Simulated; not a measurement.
Method: DFT PBE, scalar-relativistic, plane waves, PAW. All cells share a 420 eV cutoff and Γ-centred k meshes spaced about 0.3 Å⁻¹ or finer (0.25 for metals, 2π included). No spin polarisation.

Temperature and zero-point effects are left out.

Two forms of Li3YIr3Pd were relaxed alike.

A.

```
Li Y Pd Ir
1.0
     3.95446    0.00000    0.00000
     0.00000    3.95446    0.00000
     0.00000    0.00000    8.71012
Li Y Pd Ir
3 1 1 3
Direct
  0.50000 0.00000 0.85045
  0.00000 0.50000 0.85045
  0.00000 0.00000 0.23757
  0.50000 0.50000 0.18077
  0.00000 0.00000 0.64805
  0.50000 0.00000 0.42566
  0.00000 0.50000 0.42566
  0.50000 0.50000 0.63236
```

B.

```
Li Y Pd Ir
1.0
     2.82484    1.63092    4.39548
    -2.82484    1.63092    4.39548
     0.00000   -3.26184    4.39548
Li Y Pd Ir
3 1 1 3
Direct
  0.00000 0.00000 0.50000
  0.50000 0.00000 0.00000
  0.00000 0.50000 0.00000
  0.50000 0.50000 0.50000
  0.00000 0.00000 0.00000
  0.50000 0.50000 0.00000
  0.00000 0.50000 0.50000
  0.50000 0.00000 0.50000
```

Question: Which is lower in energy, and by how much?

Answer: B is lower, by 155 meV/atom. A has space group P4mm (No. 99), 17.0 Å³/atom and no gap on its mesh; B has space group R-3m (No. 166), 15.2 Å³/atom and no gap. Counting all near atoms (those within 1.25 times the shortest distance at each site; a plus sign parts nearer from farther groups; a slash parts the counts of unlike sites), A has Li 4+4/8, Y 8+4, Pd 12, Ir 12 and B has Li 12, Y 12, Pd 12, Ir 12. The denser one is the lower, and pressure would at first widen the difference. In A, Li on a site of symmetry 2mm has 2 Pd at 2.65 Å, 2 Ir at 2.74 Å, 4 Li at 2.80 Å and 2 Y at 3.49 Å; Y is surrounded by 4 Li at 2.84 Å, 4 Ir at 2.91 Å, 4 Li at 3.49 Å, 1 Ir at 3.93 Å and 4 Y at 3.95 Å; Pd is surrounded by 4 Li at 2.65 Å and 8 Ir at 2.77–2.80 Å; around Ir on a site of symmetry 2mm lie 2 Li at 2.57 Å, 6 Ir at 2.67–2.80 Å, 2 Pd at 2.77 Å and 2 Y at 2.91 Å; 2 more sites not described. In B, around Li lie 2 Pd at 2.74 Å, 4 Ir at 2.74 Å, 2 Y at 2.82 Å and 4 Li at 2.82 Å; Y is surrounded by 6 Ir at 2.74 Å and 6 Li at 2.82 Å; Pd is surrounded by 6 Li at 2.74 Å and 6 Ir at 2.82 Å; Ir is surrounded by 2 Y at 2.74 Å, 4 Li at 2.74 Å, 2 Pd at 2.82 Å and 4 Ir at 2.82 Å. Both come from trial cells of a structure search.

Spin–orbit coupling, which can matter for Ir, is left out. Trial moments fell under 0.15 μB along the way in P4mm and R-3m; another start might hold them. B has imaginary phonons (to 69i cm⁻¹ on its k mesh, which matters in a metal), so it may be a saddle point. A kick in its own cell came back all the same. Other cells relaxed within their symmetry can be saddle points.

Wall-clock times, where recorded: PBE single point (2 runs, 8 atoms), 22 to 24 s each on one thread; PBE cell relaxation (2 runs, 8 atoms), 23 s to 2 min each on one thread; PBE phonon run, 11 min on 3 threads. They ran on Intel Xeon 6975P-C (Granite Rapids). Launch command of the longest: `dft run input.yaml --threads 3 --pin off --max-ram 7680MiB --backend cpu --events-out ev --progress --plain --runs-dir out`. The times give a sense of scale, and aren't a controlled comparison. The hosts were shared, and the program was a development build.
